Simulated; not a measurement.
CrPdO2 (delafossite structure)

Level of theory: DFT, PBE+U (U_eff = 3.7 eV on Cr 3d), scalar-relativistic, collinear spin; plane waves to 420 eV with PAW datasets, Γ-centred 12×12×12 mesh, 0.05 eV Gaussian smearing. The datasets are the program's generated set soft_2.

```
CELL_PARAMETERS angstrom
1.49906 0.86548 6.03796
-1.49906 0.86548 6.03796
0.00000 -1.73097 6.03796
ATOMIC_POSITIONS crystal
Pd 0.00000 0.00000 0.00000
Cr 0.50000 0.50000 0.50000
O 0.11132 0.11132 0.11132
O 0.88868 0.88868 0.88868
```

This is a trial structure made by placing the elements on a prototype's sites, so it needn't be the stable form.

Magnetic state: ferromagnetic, site spin moments Pd -0.08; Cr 2.50 μB.

The run above is the reference. The same cell was run again with other input settings; several of them aren't fit for production, so the rows show the settings' effect and aren't properties of the material.

```tsv
keys changed	outcome	ΔE (meV/atom)	P (GPa)	gap on the mesh (eV)	cell moment (μB)	largest force component (eV/Å)	SCF iterations	rough core-seconds	new warnings
none (reference)	converged	0.0	0.0	metal	2.85	0.003	–	–	–
scf.initial_density.chi_scale: 0.0; basis.xc_grid: 4	converged	0.0	0.0	metal	2.85	0.003	16	50	–
```

ΔE is the energy with the smearing extrapolated to zero. It is left out where the change alters the Hamiltonian or the spin treatment. The varied runs start from atomic densities (corrected by the program's trained start where that serves), with the default search for lower states unless a row changes it, while the reference went on from a saved state, so a magnet may end in another state whatever the setting.

(1) What happens with these changes: hamiltonian.xc: "pbe" → "r2scan"?

Answer:

(1) outcome converged, P (GPa) -4.2, gap on the mesh (eV) metal, cell moment (μB) 2.85, largest force component (eV/Å) 0.062, SCF iterations 19, rough core-seconds 90, new warnings cutoff below recommended.

2 further runs (cut off, refused for memory, with changed atoms or starts, or in doubt) are left out.

Of the reference: Open d and f shells can converge to several self-consistent states; this is the one that the run reached. Site moments are of spin, integrated over atomic spheres.

Hardware used for the timed runs behind this: 2 threads of Arm Neoverse V2. The hosts were shared with other jobs. The program was a development build.
